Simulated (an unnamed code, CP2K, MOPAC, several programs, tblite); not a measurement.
Energy against volume for Na2BrF, ordered on the rocksalt lattice (R-3m) with 4 atoms a cell, at fixed shape and fractional coordinates, computed by several methods (PBE and r2SCAN, where shown, with plane waves in the unnamed code); the cell shown is that of r2SCAN. With free coordinates or axes held, a curve is too stiff, and on another method's shape its minimum isn't the method's own volume. It is trigonal, R-3m (No. 166); conventional cell a = 3.760 Å, c = 18.385 Å, 18.76 Å³ an atom. F is surrounded by 6 Na at 2.49 Å; Br is surrounded by 6 Na at 2.85 Å; Na is surrounded by 3 F at 2.49 Å and 3 Br at 2.85 Å. All values are calculated for a non-magnetic cell, which may be hypothetical. Energies count from each curve's lowest point; fits are third-order Birch-Murnaghan.

```
F Br Na
1.0
     1.87997    1.08540    6.12842
    -1.87997    1.08540    6.12842
     0.00000   -2.17080    6.12842
F Br Na
1 1 2
Cartesian
  1.8800 1.0854 6.1284
  0.0000 0.0000 9.1926
  0.0000 0.0000 4.9151
  0.0000 0.0000 13.4702
```

PM7 (MOPAC), on the shape of the cell shown, as a cluster of 108 atoms at the zone centre:

| V (Å³/atom) | E (meV/atom) |
| --- | --- |
| 16.507 | 7.03 |
| 17.632 | 0.00 |
| 18.758 | 14.24 |
| 19.883 | 46.98 |
| 21.009 | 96.36 |

The fit gives a pressure derivative B′ of 0.3, outside the usual 2 to 7: a trait of the method or a rough curve, so no modulus is quoted.

PBE/SZV (CP2K), on the shape of the cell shown:
```csv
V (Å³/atom),E (meV/atom)
16.507,74.61
17.632,35.72
18.758,9.19
19.883,0.00
21.009,3.46
```
The points scatter about a smooth fit, so no fit is quoted.

GFN2-xTB (tblite), on the shape of the cell shown, as a cluster of 108 atoms at the zone centre:
```tsv
V (Å³/atom)	E (meV/atom)
16.507	269.11
17.632	177.66
18.758	105.04
19.883	46.75
21.009	0.00
```
The lowest point is an end point, so the minimum isn't bracketed.

light PBE (260 eV, its own mesh), on the shape of the cell shown:
```
V (Å³/atom)  E (meV/atom)
     17.257         40.26
     18.007         12.80
     18.758          0.00
     19.508         15.62
     20.258          4.53
     21.009          8.04
```
The points scatter about a smooth fit, as a low cutoff and a light mesh can make them, so no fit is quoted.

Task: PBE, on the shape of its own relaxed cell, gives
```csv
V (Å³/atom),E (meV/atom)
18.617,7.03
19.211,1.67
19.805,0.00
20.399,1.42
20.993,5.49
```
What equilibrium volume and bulk modulus follow?

Result: V₀ = 19.81 Å³ an atom and B₀ = 28 GPa.

The PAW potentials are those of the set soft_1; totals can't be set beside those of other sets.

Wall-clock times: PBE single point in the unnamed code (11 runs, 4 atoms), 0.26 to 0.76 s each on 2 threads. They ran on AMD EPYC 9R45 (Zen 5). The times give a sense of scale. The hosts were shared with other jobs. The unnamed code was a development build.
